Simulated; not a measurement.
# CsCl (element-swapped structure): how the settings move a relaxation

Question: which choices in the input matter for CsCl (element-swapped structure)?

Method: reference: DFT PBE, plane waves, PAW, scalar-relativistic, no spin polarisation.

1 further run of the same task is left out (it didn't finish).

## Step 1: The system as given

It takes space group Fm-3m (No. 225, cubic). The conventional cell has a = 6.785 Å, b = 6.785 Å, c = 6.785 Å, α = 90.00°, β = 90.00°, γ = 90.00°. Cs (site symmetry m-3m) has 6 Cl at 3.39 Å as nearest neighbours. Cl (site symmetry m-3m) is surrounded by 6 Cs at 3.39 Å.

Coordinates:

```xyz
2
Lattice="0.0000 3.3923 3.3923 3.3923 0.0000 3.3923 3.3923 3.3923 0.0000" Properties=species:S:1:pos:R:3 pbc="T T T"
Cs    0.0000    0.0000    0.0000
Cl    3.3923    3.3923    3.3923
```

## Step 2: Baseline

Input file input.yaml:

```yaml
crystal:
  lattice:
    - [0.0, 3.392286, 3.392286]
    - [3.392286, 0.0, 3.392286]
    - [3.392286, 3.392286, 0.0]
  atoms:
    - { symbol: Cs, position: [0.0, 0.0, 0.0] }
    - { symbol: Cl, position: [0.5, 0.5, 0.5] }
  symmetry: { tolerance: 0.0003 }
kpoints:
  mp_grid: { grid: [5, 5, 5], shift: [0, 0, 0] }
magnetization:
  spin_polarized: false
scf:
  occupations: { method: cold, width: 0.0818 }
hamiltonian:
  pseudopotentials: { kind: paw }
  xc: pbe
basis:
  ecutwfc: 420
output:
  forces: true
  stress: true
  eigenvalues: true
relax:
  max_steps: 40
  cell: {}
```

On the command line:

```console
dft run input.yaml --threads 1 --pin off --max-ram 2560MiB --backend cpu --events-out ev --progress --plain --runs-dir out
```

What it wrote, shortened:

```text
Warning: RAYON_NUM_THREADS=1 ignored (pool sized by the plan → 1); use --threads N
[...]
Pseudopotentials: kind: paw
Pseudopotential: Cs, paw, valence charge 9, recommended cutoff 420 eV (normal), Cs.paw
Pseudopotential: Cl, paw, valence charge 7, recommended cutoff 420 eV (normal), Cl.paw
Functional definition: PBE
[...]
Crystal: 2 atoms, lattice volume = 78.074 Å³
Basis set: ecut = 420 eV, 1471 PW (Γ), exchange–correlation on 72×72×72 points (8 copies of the dense FFT grid, shifted against one another)
Bands: 12, of which v1, the nominal top of the filled ones, is band 8 counted from 1 (7 counted from 0)
Symmetry: 48 space group operations
Space group: Fm-3m (ITA 225), of the structure as read, at distance tolerance 1.3e-3 Å
k-points: 10 of 125
[...]
SCF iter   1: F=—  HF=-6754.167144 eV  |F-HF|=—  |Δ(HF+E_count)|=         —  Δρ=2.44e-4  dr2=7.22e-5  ethr=1.77e-3  ⟨swp⟩=7.8  Hψ=818  notcnv=0
[...]
relax step   1: F+E_penalty+E_count = -6754.16737773 eV  Δ(F+E_penalty+E_count) = +0.000e0 eV  max|allowed force component| = 8.858e-30 eV/Å  Δτ_max = 0.0000 Å  P = +2.142 GPa  Ω = 78.074 Å³  (4 SCF iters, dr2 threshold 1.00e-7 eV, accepted)
[...]
relax step   4: F+E_penalty+E_count = -6754.22911910 eV  Δ(F+E_penalty+E_count) = -5.741e-4 eV  max|allowed force component| = 2.909e-30 eV/Å  Δτ_max = 0.0000 Å  P = +0.001 GPa  Ω = 88.568 Å³  energy of the carried Pulay correction = -2.814e-5 eV  (5 SCF iters, dr2 threshold 6.77e-8 eV, accepted)
[...]
Free energy (F): -6754.229247 eV
[...]
E sigma→0 (E₀):  -6754.229247 eV
Fermi energy:    3.425937 eV
Step filling:    the computed levels leave a gap of 4.8473 eV = 59.3 smearing widths at the electron count; against every level under it full and every level over it empty, smearing changes F+E_penalty+E_count by +0.00e0 meV and its σ→0 estimate by +0.00e0 meV
[...]
--- Forces (eV/Å), atoms counted from 1 ---
  atom   1  Cs    -0.00000000     0.00000000     0.00000000
  atom   2  Cl     0.00000000    -0.00000000     0.00000000
[...]
--- Stress (GPa, compression-positive) ---
        0.005691      -0.000000      -0.000000
       -0.000000       0.005691      -0.000000
       -0.000000      -0.000000       0.005691
  P = ⅓ Tr σ = 0.0057 GPa (0.057 kbar)
--- Band table (eV; the first three rows and the last of 10) ---
  k-point 0: bands = ["-18.0423", "-10.9051", "-4.7671", "-4.7671", "-4.7671", "0.9400", "0.9400", "0.9400", "5.7917", "7.9634", "7.9634", "7.9634"]
[...]
--- Relaxed structure (4 steps of the walk, 4 accepted, 1 SCFs on fresh bases) ---
  F+E_penalty+E_count = -6754.22924736 eV   max|allowed force component| = 3.287e-30 eV/Å   (the final SCF, on the basis selected at the relaxed cell)
  cell:  # Å, volume = 88.5681 Å³
    - [7.006136671280537e-35, 3.537929071907617, 3.537929071907617]
    - [3.537929071907617, 2.802454605487665e-34, 3.537929071907617]
    - [3.537929071907617, 3.537929071907617, 5.0316798824843935e-34]
  atoms:
    - { symbol: Cs, position: [1.5376239698265858e-35, -1.833320887094177e-35, -1.8333208871217162e-35] }
    - { symbol: Cl, position: [0.5, 0.5, 0.5] }
```

Wall time 4.9 s (1 thread of Arm Neoverse V1, shared host); peak memory 0.32 GiB.

## Step 3: Variant: eigensolver.kind davidson

Edit input.yaml of step 2 so:

```diff
@@ -15,2 +15,3 @@
   occupations: { method: cold, width: 0.0818 }
+  eigensolver: { kind: davidson }
 hamiltonian:
@@ -24,2 +25,6 @@
   eigenvalues: true
+  write_density: true
+  write_potential: true
+  elf: true
+  volumetric_format: npy
 relax:
```

On the command line:

```console
dft run input.yaml --threads 1 --pin off --max-ram 2560MiB --backend cpu --events-out ev --progress --plain --runs-dir out
```

What it wrote, shortened:

```text
Warning: RAYON_NUM_THREADS=1 ignored (pool sized by the plan → 1); use --threads N
[...]
[... 4 set-up lines as earlier in the session ...]
[...]
Crystal: 2 atoms, lattice volume = 78.074 Å³
Basis set: ecut = 420 eV, 1471 PW (Γ), exchange–correlation on 72×72×72 points (8 copies of the dense FFT grid, shifted against one another)
Bands: 12, of which v1, the nominal top of the filled ones, is band 8 counted from 1 (7 counted from 0)
[... 2 set-up lines as earlier in the session ...]
k-points: 10 of 125
[...]
SCF iter   1: F=—  HF=-6754.166147 eV  |F-HF|=—  |Δ(HF+E_count)|=         —  Δρ=2.63e-4  dr2=8.40e-5  ethr=1.77e-3  ⟨swp⟩=13.3  Hψ=704  notcnv=0
[...]
  atom   2  Cl     0.00000000    -0.00000000    -0.00000000
[...]
--- Stress (GPa, compression-positive) ---
        0.005720      -0.000000      -0.000000
       -0.000000       0.005720      -0.000000
       -0.000000      -0.000000       0.005720
  P = ⅓ Tr σ = 0.0057 GPa (0.057 kbar)
--- Band table (eV; the first three rows and the last of 10) ---
  k-point 0: bands = ["-18.0423", "-10.9051", "-4.7671", "-4.7671", "-4.7671", "0.9400", "0.9400", "0.9400", "5.7918", "7.9634", "7.9634", "7.9634"]
[...]
--- Relaxed structure (4 steps of the walk, 4 accepted, 1 SCFs on fresh bases) ---
  F+E_penalty+E_count = -6754.22924735 eV   max|allowed force component| = 6.656e-30 eV/Å   (the final SCF, on the basis selected at the relaxed cell)
  cell:  # Å, volume = 88.5679 Å³
    - [2.547685817418919e-34, 3.537926295964828, 3.537926295964828]
    - [3.537926295964828, -7.643056059054625e-35, 3.537926295964828]
    - [3.537926295964828, 3.537926295964828, -8.916901057567282e-34]
  atoms:
    - { symbol: Cs, position: [1.596763353241206e-35, -3.016108556140446e-35, -1.123648285593783e-35] }
    - { symbol: Cl, position: [0.5, 0.5, 0.5] }
```

Wall time 5.8 s (1 thread of Arm Neoverse V1, shared host); peak memory 0.32 GiB.

Same state: the changed solver leaves the energy within 0.5 meV/atom.

## Step 4: Changed: symmetry.detect false, occupations.width 0.15, accuracy low, tolerance left out

Edit input.yaml of step 2 so:

```diff
@@ -8,3 +8,3 @@
     - { symbol: Cl, position: [0.5, 0.5, 0.5] }
-  symmetry: { tolerance: 0.0003 }
+  symmetry: { detect: false }
 kpoints:
@@ -14,3 +14,3 @@
 scf:
-  occupations: { method: cold, width: 0.0818 }
+  occupations: { method: cold, width: 0.15 }
 hamiltonian:
@@ -24,2 +24,6 @@
   eigenvalues: true
+  write_density: true
+  write_potential: true
+  elf: true
+  volumetric_format: npy
 relax:
@@ -27 +31,2 @@
   cell: {}
+accuracy: low
```

On the command line:

```console
dft run input.yaml --threads 1 --pin off --max-ram 2560MiB --backend cpu --events-out ev --progress --plain --runs-dir out
```

What it wrote, shortened:

```text
Warning: RAYON_NUM_THREADS=1 ignored (pool sized by the plan → 1); use --threads N
[...]
the start keeps a symmetry that the run doesn't impose, so 2 atoms are moved at random by 1.00e-2 Å, to let the relaxation leave a saddle point. relax.escape_saddle: false keeps them in place
[...]
[... 4 set-up lines as earlier in the session ...]
[...]
Crystal: 2 atoms, lattice volume = 78.074 Å³
Basis set: ecut = 420 eV, 1471 PW (Γ), exchange–correlation on 72×72×72 points (8 copies of the dense FFT grid, shifted against one another)
Bands: 12, of which v1, the nominal top of the filled ones, is band 8 counted from 1 (7 counted from 0)
Symmetry: 1 space group operations
k-points: 63 of 125 (time reversal used)
[...]
SCF iter   1: F=—  HF=-6754.166941 eV  |F-HF|=—  |Δ(HF+E_count)|=         —  Δρ=2.04e-4  dr2=4.16e-5  ethr=1.77e-3  ⟨swp⟩=7.0  Hψ=4956  notcnv=0
[...]
WARN: the relaxation ended near the 48 symmetry operations of its rattled start. A stable structure does so, and so can a saddle point along a move or strain that wasn't checked. `relax.random_displacement` or `relax.escape_saddle: true` tries the moves, and a distorted `crystal.lattice` a strain
[...]
--- Forces (eV/Å), atoms counted from 1 ---
  atom   1  Cs     0.00001768     0.00034681     0.00011787
  atom   2  Cl    -0.00001763    -0.00034641    -0.00011772
[...]
--- Stress (GPa, compression-positive) ---
        0.005212      -0.000002      -0.000001
       -0.000002       0.005325      -0.000013
       -0.000001      -0.000013       0.005225
  P = ⅓ Tr σ = 0.0053 GPa (0.053 kbar)
--- Band table (eV; the first three rows and the last of 63) ---
  k-point 0: bands = ["-18.0426", "-10.9053", "-4.7674", "-4.7674", "-4.7674", "0.9398", "0.9398", "0.9398", "5.7914", "7.9631", "7.9631", "7.9632"]
[...]
--- Relaxed structure (4 steps of the walk, 4 accepted, 1 SCFs on fresh bases) ---
  F+E_penalty+E_count = -6754.22924737 eV   max|allowed force component| = 3.466e-4 eV/Å   (the final SCF, on the basis selected at the relaxed cell)
  cell:  # Å, volume = 88.5713 Å³
    - [1.1750226620510765e-6, 3.537965740409265, 3.537981662154781]
    - [3.5379781692483725, 6.72178540247693e-6, 3.537976115392041]
    - [3.5379787771480733, 3.5379608015462254, 6.113885701464074e-6]
  atoms:
    - { symbol: Cs, position: [-0.00014750387611058965, 0.00045348996543055067, -4.8657817671416556e-5] }
    - { symbol: Cl, position: [0.49993433853574665, 0.5004148091560938, 0.49999649392367584] }
```

Run time: 44 s. Hardware: 1 thread of Arm Neoverse V1, shared host; peak memory 0.4 GiB.

The changed input (use of symmetry, smearing and accuracy level) leaves the energy the same to the digits printed.

## Step 5: Variant: mp_grid.grid [6, 6, 6]

Edit input.yaml of step 2 so:

```diff
@@ -10,3 +10,3 @@
 kpoints:
-  mp_grid: { grid: [5, 5, 5], shift: [0, 0, 0] }
+  mp_grid: { grid: [6, 6, 6], shift: [0, 0, 0] }
 magnetization:
@@ -24,2 +24,6 @@
   eigenvalues: true
+  write_density: true
+  write_potential: true
+  elf: true
+  volumetric_format: npy
 relax:
```

On the command line:

```console
dft run input.yaml --threads 1 --pin off --max-ram 2560MiB --backend cpu --events-out ev --progress --plain --runs-dir out
```

What it wrote, shortened:

```text
Warning: RAYON_NUM_THREADS=1 ignored (pool sized by the plan → 1); use --threads N
[...]
[... 4 set-up lines as earlier in the session ...]
[...]
Crystal: 2 atoms, lattice volume = 78.074 Å³
Basis set: ecut = 420 eV, 1471 PW (Γ), exchange–correlation on 72×72×72 points (8 copies of the dense FFT grid, shifted against one another)
Bands: 12, of which v1, the nominal top of the filled ones, is band 8 counted from 1 (7 counted from 0)
[... 2 set-up lines as earlier in the session ...]
k-points: 16 of 216
[...]
SCF iter   1: F=—  HF=-6754.167182 eV  |F-HF|=—  |Δ(HF+E_count)|=         —  Δρ=2.26e-4  dr2=5.78e-5  ethr=1.77e-3  ⟨swp⟩=7.7  Hψ=1296  notcnv=0
[...]
--- Stress (GPa, compression-positive) ---
        0.005683      -0.000000      -0.000000
       -0.000000       0.005683      -0.000000
       -0.000000      -0.000000       0.005683
  P = ⅓ Tr σ = 0.0057 GPa (0.057 kbar)
--- Band table (eV; the first three rows and the last of 16) ---
  k-point 0: bands = ["-18.0423", "-10.9051", "-4.7671", "-4.7671", "-4.7671", "0.9400", "0.9400", "0.9400", "5.7918", "7.9634", "7.9634", "7.9634"]
[...]
--- Relaxed structure (4 steps of the walk, 4 accepted, 1 SCFs on fresh bases) ---
  F+E_penalty+E_count = -6754.22925003 eV   max|allowed force component| = 7.182e-30 eV/Å   (the final SCF, on the basis selected at the relaxed cell)
  cell:  # Å, volume = 88.5679 Å³
    - [-1.2103033647843233e-33, 3.5379263361382103, 3.5379263361382103]
    - [3.5379263361382103, -1.5301358047798481e-34, 3.5379263361382103]
    - [3.5379263361382103, 3.5379263361382103, -2.929838918914964e-34]
  atoms:
    - { symbol: Cs, position: [4.731150676467775e-36, -1.360205819458157e-35, -1.241927052564804e-35] }
    - { symbol: Cl, position: [0.5, 0.5, 0.5] }
```

It took 7.3 s on 1 thread of Arm Neoverse V1, shared host; peak memory 0.34 GiB.

Changing the k-point mesh leaves the energy as it was (0.0 meV/atom).

## Step 6: Side by side

```
                                                                               run     ending       energy change  pressure (GPa)  gap (eV)  force (eV/Å)  cycles   time
                                                                         reference  converged                   0             0.0      4.85          0.00      24  4.9 s
                                                      1: eigensolver.kind davidson  converged        0.0 meV/atom             0.0      4.85          0.00      28  5.8 s
2: symmetry.detect false, occupations.width 0.15, accuracy low, tolerance left out  converged  0.0 meV/atom (σ→0)             0.0      4.85          0.00      24   44 s
                                                         3: mp_grid.grid [6, 6, 6]  converged        0.0 meV/atom             0.0      4.84          0.00      26  7.3 s
```

Times don't compare one to one where runs were asked for different outputs or read a saved state (see the inputs); cycles may leave out searches for a lower state.

What this shows: Of the converged runs whose energies compare with the reference's, none moves it noticeably. Of the variants the dearest is «symmetry.detect false, occupations.width 0.15, accuracy low, tolerance left out» (44 s), the cheapest «eigensolver.kind davidson» (5.8 s), on a shared host. The gap of the reference lacks spin-orbit coupling, though the cell holds Cs.

These are semilocal Kohn-Sham gaps, which aren't the measured quantity. Such gaps usually fall short of the measured ones.
